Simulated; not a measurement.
Method: DFT PBE, scalar-relativistic, plane waves, PAW. All cells share a 420 eV cutoff and Γ-centred k meshes spaced at most about 0.3 Å⁻¹ (about 0.25 or finer for metals, 2π included). No spin polarisation.

Each guess is relaxed in cell and atoms at zero pressure, on a coarse mesh first where it starts far from rest and then on a converged one. The steps can't lower the symmetry of the start, but it can rise. Energies are static (0 K, no zero-point motion).

Two unrelaxed guesses for Li2SiN3:

A.

```xyz
6
Lattice="2.3602 1.3626 3.4470 -2.3602 1.3626 3.4470 0.0000 -2.7253 3.4470" Properties=species:S:1:pos:R:3 pbc="T T T"
Li    0.0000    0.0000    6.4910
Li    0.0000    0.0000    3.8501
Si    0.0000    0.0000    0.0000
N    -1.1801    0.6813    1.7235
N     1.1801    0.6813    1.7235
N     0.0000   -1.3627    1.7235
```

B.

```xyz
12
Lattice="4.5642 0.0000 0.0000 -2.2821 3.9527 0.0000 0.0000 0.0000 7.1483" Properties=species:S:1:pos:R:3 pbc="T T T"
Li    2.2821    1.3176    6.7093
Li    0.0000    2.6351    0.4390
Li    0.0000    2.6351    3.1352
Li    2.2821    1.3176    4.0131
Si    0.0000    0.0000    0.0000
Si    0.0000    0.0000    3.5741
N     0.0000    1.3577    5.3612
N     1.1063    3.2739    5.3612
N    -1.1063    3.2739    5.3612
N     2.2821    2.5950    1.7871
N     1.1758    0.6788    1.7871
N     3.3884    0.6788    1.7871
```

Task: Do they relax into the same structure? If not, which is lower?

Result: No. B ends lower, by 53 meV/atom. A: R-3m at 11.1 Å³/atom → R-3m at 8.3 Å³/atom; B: P6_3/mmc at 10.7 Å³/atom → P6_3/mmc at 9.5 Å³/atom. Counting N atoms around Li and Si (those within 1.25 times the shortest such distance or 1.15 times the sum of covalent radii, 1.27 where that leaves under three), the end of A and the end of B both have Li 3, Si 6. End of A. Conventional cell: a = 4.797 Å, c = 7.519 Å. Li has 3 N at 1.98 Å and 1 Li at 2.18 Å; Si is surrounded by 6 N at 1.87 Å; N has 2 Si at 1.87 Å and 2 Li at 1.98 Å. End of B. Conventional cell: a = 5.026 Å, c = 5.222 Å. Around Li lie 3 N at 2.00 Å; Si has 6 N at 1.86 Å; N has 2 Si at 1.86 Å, 2 Li at 2.00 Å and 2 N at 2.30 Å.

Ends held by symmetry can be saddle points. Neither end is the lowest form computed: that has space group Cc (No. 9) and lies 0.47 eV/atom below the better end. Even the lowest of the cells shown lies +0.06 eV/atom against the elements. In R-3m an odd number of electrons in the primitive cell allows no gap without spin; a larger cell or a magnetic state could open one. Some types were kept out of the candidates beforehand, so the set may lack a known form.
